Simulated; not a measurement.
The cell of V3Se4 is invented: random cell by space group and Wyckoff sites (P4/mmm, No. 123). The dimensions are guesses.

```
V Se
1.0
     5.03521    0.00000    0.00000
     0.00000    5.03521    0.00000
     0.00000    0.00000    5.95572
V Se
3 4
Direct
  0.00000 0.00000 0.50000
  0.00000 0.50000 0.50000
  0.50000 0.00000 0.50000
  0.68868 0.68868 0.50000
  0.31132 0.31132 0.50000
  0.31132 0.68868 0.50000
  0.68868 0.31132 0.50000
```

Theory: DFT PBE, scalar-relativistic, plane waves, PAW. Cutoff 420 eV, Gaussian smearing, Γ-centred meshes. Cell and atoms relax first on a coarse mesh and then on a finer one. In between, the cell is made exact in the group found at 0.06 Å. In metals the finer mesh still leaves noise of several meV/atom or more. The steps can't lower the symmetry of their start. Collinear spin, starting moments V 2.0 (×3) μB.

A guess keeps its type if space group and coordination stay and the shape of the cell changes little (axis ratios within about 15 %, angles within 6°); the volume may change.

Problem. Will the relaxed cell still be of the starting type?

Solution. It doesn't keep its type. The symmetry stays P4/mmm (No. 123). The volume per atom grows by 35.7 %, from 21.6 to 29.3 Å³. The shortest distance goes from 1.83 Å (V–Se) to 2.45 Å (V–Se). The ratio c/a of the conventional cell changes by a factor of 0.52. Counting neighbours within 15 % of an atom's shortest distance, the start has Se 4, V 4/8 and the end Se 3, V 4. In detail, at the end V on a site of symmetry 4/mmm has 4 Se at 2.48 Å; V on a site of symmetry mmm is surrounded by 4 Se at 2.45 Å; around Se lie 3 V at 2.45–2.48 Å.

Space group P4/mmm (No. 123). a = 6.916 Å, b = 6.916 Å, c = 4.284 Å, α = 90.00°, β = 90.00°, γ = 90.00°
```tsv
atom	site	symmetry	x	y	z
V	1b	4/mmm	0.0000	0.0000	0.5000
V	2e	mmm.	0.0000	0.5000	0.5000
Se	4k	m.2m	0.7463	0.7463	0.5000
```

The last run used collinear spin, a 6×6×10 mesh (in the run's order of axes) for its 7-atom cell and Gaussian smearing of 0.10 eV. Weakly bound directions are ill-defined at this level, which has no dispersion term. No Hubbard U is applied to the 3d shell of V. Another magnetic order may lie lower. A structure relaxed within its symmetry needn't be a true minimum.

In counts of neighbours, a slash parts the counts of unlike sites.

Wall times with 7 atoms in the input, where recorded: PBE single point, 3.3 min; PBE cell relaxation (3 runs), 2.7 to 23 min each. They ran on one thread of Intel Xeon 6975P-C (Granite Rapids). Launch command: `dft run input.yaml --threads 1 --pin off --max-ram 2560MiB --backend cpu --events-out ev --progress --plain --runs-dir out`. This isn't a like-for-like benchmark. The hosts were shared with other jobs. The program was a development build.
